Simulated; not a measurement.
Theory: DFT PBE, scalar-relativistic, plane waves, PAW. All cells share a 420 eV cutoff and Γ-centred k meshes spaced about 0.3 Å⁻¹ or finer (0.25 for metals, 2π included). No spin polarisation.

Relaxed forms of GaSe4:

Cell 1.

```
CELL_PARAMETERS angstrom
3.78935 0.00000 0.00000
-1.89467 3.28167 0.00000
0.00000 0.00000 21.97328
ATOMIC_POSITIONS crystal
Ga 0.00000 0.00000 0.05601
Ga 0.00000 0.00000 0.94399
Se 0.33333 0.66667 0.10978
Se 0.66667 0.33333 0.89022
Se 0.33333 0.66667 0.71508
Se 0.00000 0.00000 0.64449
Se 0.00000 0.00000 0.35551
Se 0.33333 0.66667 0.42624
Se 0.66667 0.33333 0.57376
Se 0.66667 0.33333 0.28492
```

Cell 2.

```
CELL_PARAMETERS angstrom
5.33975 0.00000 0.00000
0.00000 5.33975 0.00000
0.00000 0.00000 9.74461
ATOMIC_POSITIONS crystal
Ga 0.50000 0.50000 0.50000
Ga 0.00000 0.00000 0.00000
Se 0.81367 0.37840 0.89346
Se 0.87840 0.31367 0.39347
Se 0.12160 0.68633 0.39347
Se 0.62160 0.81367 0.10654
Se 0.31367 0.12160 0.60654
Se 0.68633 0.87840 0.60654
Se 0.18633 0.62160 0.89346
Se 0.37840 0.18633 0.10654
```

Task: Order them by Kohn–Sham gap, widest first, and say which is lowest in energy.

Result: Gaps on the mesh: 0.41 eV for cell 1, none for cell 2. Lowest in energy is cell 1; cell 2 lies 22 meV/atom higher. The lowest form also has the widest gap. Counting Se atoms around Ga (those within 1.25 times the shortest such distance or 1.15 times the sum of covalent radii): cell 1 (P-3m1, 27.3 Å³/atom) has Ga 3; cell 2 (P-42_1c, 27.8 Å³/atom) has Ga 4 and Se–Se pairs (shortest 2.38 Å).

Gaps are read on each cell's k mesh and can be smaller between its points; Kohn–Sham gaps at this level usually fall short of measured ones, and a small gap can close altogether. For metals, differences of a few meV/atom aren't resolved. Weakly bound directions are ill-defined at this level, which has no dispersion term (P-3m1, P-42_1c), and this can change margins and order among such cells. With atoms moved at random, cell 1 came back. Cell 2 had no clear such test and can be a saddle point. Some structure types and database cells were kept out of the candidates from the start, so a known form may be missing.

Timing: of two of the runs behind this (PBE cell relaxation; inputs of 10 atoms), the shorter needed 2 min of wall time and the longer 2.1 min, on one thread of Intel Xeon at 2.7 GHz. Launch command: `dft run input.yaml --threads 1 --pin off --max-ram 2560MiB --backend cpu --events-out ev --progress --plain --runs-dir out`. The hosts were shared with other jobs. The program was a development build.
